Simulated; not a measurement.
Energy ranking of Ge₃Te₂S structures

The calculation used an electronic-structure code, DFT PBE, scalar-relativistic, plane waves, PAW. All cells share a 420 eV cutoff and Γ-centred k meshes spaced at most about 0.3 Å⁻¹ (about 0.25 or finer for metals, 2π included). No spin polarisation.

Energies over the elements count from the elements' standard structures at the same level, with no fitted energy shifts.

Temperature and zero-point effects are left out. Only the structures computed here compete, so a lower one can exist. No dispersion correction is applied, so the spacing and binding between layers, chains or molecules are poorly described (P-4m2, P6mm, P6/mmm at 24.6 Å³/atom), and this can change margins and order among such cells. These runs have no spin–orbit coupling, which can matter for Te. Kohn–Sham gaps at this level usually fall short of measured ones. The missing spin–orbit coupling can work the other way here. The zero gap of P-4m2, R-3m, P6/mmm at 24.3 Å³/atom, P6/mmm at 24.6 Å³/atom may come from the functional, which often closes small gaps. The reference forms of S and Te are held partly by dispersion forces, which this level lacks.

Invented guesses were relaxed alike, and ends that match in structure were merged. ΔE counts from the first row. Coordination counts Ge or Te atoms around S (for each partner element, those within 1.25 times its shortest distance or 1.15 times the sum of covalent radii, where it is the nearest in units of that sum or under 1.3; a plus sign parts groups by distance over the sum of covalent radii; the shortest distance is added where it exceeds 1.18 times the sum of covalent radii). The ends were matched against large subsets of the Crystallography Open Database and the Materials Project, so a missing match doesn't prove that a structure is unreported.

```csv
#,reached from,type and space group,atoms,Å³/atom,coordination,ΔE (meV/atom),gap on mesh (eV),in databases
1,Ti2CuSb3 type (P-4m2),P-4m2 (No. 115),6,26.1,S 4 from 2.9 Å,0,0.00,no match
2,random cell,R-3m (No. 166),6,24.7,S 6 from 2.7 Å,92,0.00,no match
3,random cell,P6/mmm (No. 191),6,24.3,S 8 from 2.9 Å,144,0.00,no match
4,NaSn2Pd3 type (P6mm),P6mm (No. 183),6,32.6,S 6 from 3.2 Å,172,0.34,no match
5,random cell,Cmmm (No. 65),6,30.4,S 6,311,0.00,no match
6,ErB2Rh3 type (P6/mmm),P6/mmm (No. 191),6,24.6,S 6 from 3.1 Å,367,0.00,no match
7,random cell,P6/mmm (No. 191),6,39.9,S 6+12 from 5.0 Å,668,0.00,no match
```

The lowest: Space group P-4m2 (No. 115), tetragonal, a = 4.055 Å, c = 9.507 Å. Around Ge on a site of symmetry 2mm lie 5 Te at 2.79–2.92 Å; Ge on a site of symmetry -4m2 has 4 S at 2.87 Å; around Te lie 5 Ge at 2.79–2.92 Å; around S lie 4 Ge at 2.87 Å. Its energy over the elements is +0.13 eV/atom. A positive value: parting into the elements would lower its energy. An observed structure of this formula, if there is one, may be missing.

```cif
data_structure
_symmetry_space_group_name_H-M 'P-4m2'
_symmetry_Int_Tables_number 115
_cell_length_a 4.0551
_cell_length_b 4.0551
_cell_length_c 9.5075
_cell_angle_alpha 90.000
_cell_angle_beta 90.000
_cell_angle_gamma 90.000
_cell_volume 156.34
loop_
_atom_site_label
_atom_site_type_symbol
_atom_site_symmetry_multiplicity
_atom_site_Wyckoff_symbol
_atom_site_fract_x
_atom_site_fract_y
_atom_site_fract_z
_atom_site_occupancy
Ge1 Ge 2 g 0.50000 0.00000 0.61919 1
Ge2 Ge 1 b 0.50000 0.50000 0.00000 1
Te1 Te 2 g 0.50000 0.00000 0.32555 1
S1 S 1 a 0.00000 0.00000 0.00000 1
```

The second: Space group R-3m (No. 166), trigonal, a = 6.765 Å, c = 11.229 Å. Ge has 2 S at 2.70 Å and 2 Te at 2.92 Å; around Te lie 3 Ge at 2.92 Å and 1 Te at 3.14 Å; S is surrounded by 6 Ge at 2.70 Å. Counting Ge or Te atoms around S, the first has S 4 from 2.9 Å and the second has S 6 from 2.7 Å. Cells relaxed within their symmetry can be saddle points. Some structure types and database cells were kept out of the candidates from the start, so a known form may be missing.
